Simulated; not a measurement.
## Gd4Pd13: frames of a relaxation, Pd_i, charge +0, atoms relaxed at the host's cell

All numbers are calculated (PBE, collinear spin, no spin-orbit coupling; PAW set soft_2, 420 eV, k-mesh 4×4×4 shifted by half a step), not measured.

Positions in Å and forces in eV/Å; free energies count from the last frame.

```
17
Lattice="-4.147 4.147 4.147 4.147 -4.147 4.147 4.147 4.147 -4.147" Properties=species:S:1:pos:R:3:forces:R:3 pbc="T T T" step=1 dE=12.999eV
Gd    0.025    0.020   -0.028   -0.055   -0.091  -13.426
Gd    0.008   -0.013    4.157    0.133    0.019   12.724
Gd    0.000    4.147    0.000   -0.021    0.073    0.107
Gd    4.147    0.000    0.000    0.161    0.024    0.028
Pd   -0.015    2.075    2.118   -0.051   13.659    0.164
Pd    4.147   -2.074    2.074    0.029    0.136   -0.044
Pd    4.141    2.134   -2.014   -0.022  -15.348    0.153
Pd    4.147    2.074    2.074    0.041   -0.124    0.018
Pd    2.074    2.074    0.000   -0.039    0.073    0.067
Pd    2.074    2.074    4.147    0.086    0.002    0.014
Pd   -2.074    2.074    4.147   -0.052   -0.059    0.053
Pd    2.074   -2.074    4.147    0.082    0.009    0.030
Pd    2.103    0.004    2.014   11.491   -0.097    0.213
Pd   -2.074    4.147    2.074    0.173    0.036   -0.033
Pd    2.074    4.147    2.074   -0.135    0.025    0.008
Pd    2.113    4.140   -2.051  -14.982   -0.157    0.164
Pd    0.003    0.019    2.049    3.159    1.820   -0.241
```

```
17
Lattice="-4.147 4.147 4.147 4.147 -4.147 4.147 4.147 4.147 -4.147" Properties=species:S:1:pos:R:3:forces:R:3 pbc="T T T" step=4 dE=0.539eV
Gd   -0.100   -0.070   -0.330   -0.115   -0.085   -0.149
Gd   -0.101   -0.069    4.468   -0.100   -0.077    0.104
Gd    0.055    4.190    0.010    0.029    0.021    0.008
Gd    4.207    0.041    0.000    0.008    0.028   -0.013
Pd   -0.122    2.537    2.081   -0.157    0.019    0.001
Pd    4.218   -2.124    2.073    0.007    0.004    0.001
Pd    4.014    1.836   -2.067   -0.137   -0.250    0.000
Pd    4.238    2.028    2.073    0.058   -0.025   -0.002
Pd    2.007    2.002    0.119   -0.007   -0.014    0.005
Pd    2.008    2.002    4.034   -0.004   -0.005   -0.003
Pd   -2.067    2.108    4.171    0.011    0.024    0.004
Pd    2.082   -2.040    4.129    0.015    0.012   -0.001
Pd    2.594   -0.082    2.079   -0.003   -0.098    0.000
Pd   -2.142    4.197    2.072    0.002   -0.009    0.008
Pd    2.004    4.214    2.074   -0.025    0.044   -0.002
Pd    1.870    4.053   -2.066   -0.323   -0.084   -0.003
Pd    0.205    0.146    2.062    0.743    0.496    0.041
```

```
17
Lattice="-4.147 4.147 4.147 4.147 -4.147 4.147 4.147 4.147 -4.147" Properties=species:S:1:pos:R:3:forces:R:3 pbc="T T T" step=11 dE=0.000eV
Gd   -0.271   -0.065   -0.211    0.001    0.003   -0.001
Gd   -0.270   -0.064    4.361    0.001    0.002    0.001
Gd    0.037    4.082    0.216   -0.002    0.002    0.000
Gd    4.185   -0.065   -0.213   -0.002    0.001    0.000
Pd   -0.809    2.159    2.075    0.002   -0.005    0.000
Pd    4.153   -2.153    2.075   -0.004    0.004    0.000
Pd    3.908    1.998   -2.072    0.003    0.005    0.000
Pd    4.715    2.160    2.075   -0.001   -0.003    0.000
Pd    1.958    1.951    0.109    0.000   -0.002    0.003
Pd    1.958    1.951    4.041    0.000   -0.002   -0.003
Pd   -2.191    2.208    4.522    0.001    0.001    0.003
Pd    1.956   -1.939    3.775    0.001    0.001   -0.003
Pd    3.135    0.223    2.075    0.003   -0.003    0.000
Pd   -2.190    4.373    2.075    0.000    0.004    0.000
Pd    1.958    3.999    2.075    0.000   -0.001    0.000
Pd    1.955    3.923   -2.072    0.000   -0.002    0.000
Pd    0.781    0.229    2.075   -0.003   -0.005    0.000
```

Caveats: Gd without a U keeps its half-filled shell, but its 4f levels lie too near the Fermi level; open f or d shells may hold a state above the lowest.

Wall-clock times: PBE single point (16 atoms), 16 s; PBE cell relaxation (4 atoms), 19 s; PBE relaxation (17 atoms), 26 min. They ran on 8 threads of Arm Neoverse V1. Launch command: `dft run input.yaml --threads 8 --pin off --max-ram 14336MiB --backend cpu --events-out ev --progress --plain --runs-dir out`. The times give a sense of scale, and aren't a controlled comparison. The machines were shared, so the times are rough. The program was a development build.
